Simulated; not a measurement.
The calculation used DFT PBE, scalar-relativistic, plane waves, PAW. Cutoff 420 eV, Γ-centred meshes of about 0.25 Å⁻¹ or finer for metals and 0.3 Å⁻¹ for insulators (2π included), Gaussian smearing. No spin polarisation.

These relaxed cells of MgW both derive from the fcc lattice, more or less distorted, and differ in how Mg and W are arranged on its sites.

Cell 1.

```
CELL_PARAMETERS angstrom
2.71726 0.00000 0.00000
0.00000 2.71726 0.00000
0.00000 0.00000 4.63914
ATOMIC_POSITIONS crystal
Mg 0.00000 0.00000 0.00000
W 0.50000 0.50000 0.50000
```

Cell 2.

```
CELL_PARAMETERS angstrom
1.42486 0.82264 4.91690
-1.42486 0.82264 4.91690
0.00000 -1.64528 4.91690
ATOMIC_POSITIONS crystal
Mg 0.00000 0.00000 0.00000
W 0.50000 0.50000 0.50000
```

Question: Which of the two orders is favoured, and by what margin per atom?

Answer: Cell 1 (P4/mmm) is lower; cell 2 (R-3m) lies 44 meV/atom higher. Cell 1, 17.1 Å³/atom, no gap on its mesh: Mg has 4 Mg at 2.72 Å and 8 W at 3.01 Å; W has 4 W at 2.72 Å and 8 Mg at 3.01 Å. Cell 2, 17.3 Å³/atom, no gap on its mesh: Mg has 6 Mg at 2.85 Å and 6 W at 2.96 Å; W has 6 W at 2.85 Å and 6 Mg at 2.96 Å. Another cell of the search lies lower still, by 31 meV/atom.

Spin–orbit coupling, which can matter for W, is left out. With atoms moved at random, cell 1 (by 31 meV/atom) and cell 2 (by 73 meV/atom) fell into a lower structure. Other orderings may lie lower.

Run times: 3 of the runs behind this (PBE cell relaxation; inputs of 2 atoms) took 25 to 75 s of wall time each, on one thread of Intel Xeon Platinum 8488C (Sapphire Rapids). Launch command: `dft run input.yaml --threads 1 --pin off --max-ram 2560MiB --backend cpu --events-out ev --progress --plain --runs-dir out`. The hosts were shared with other jobs. The program was a development build.
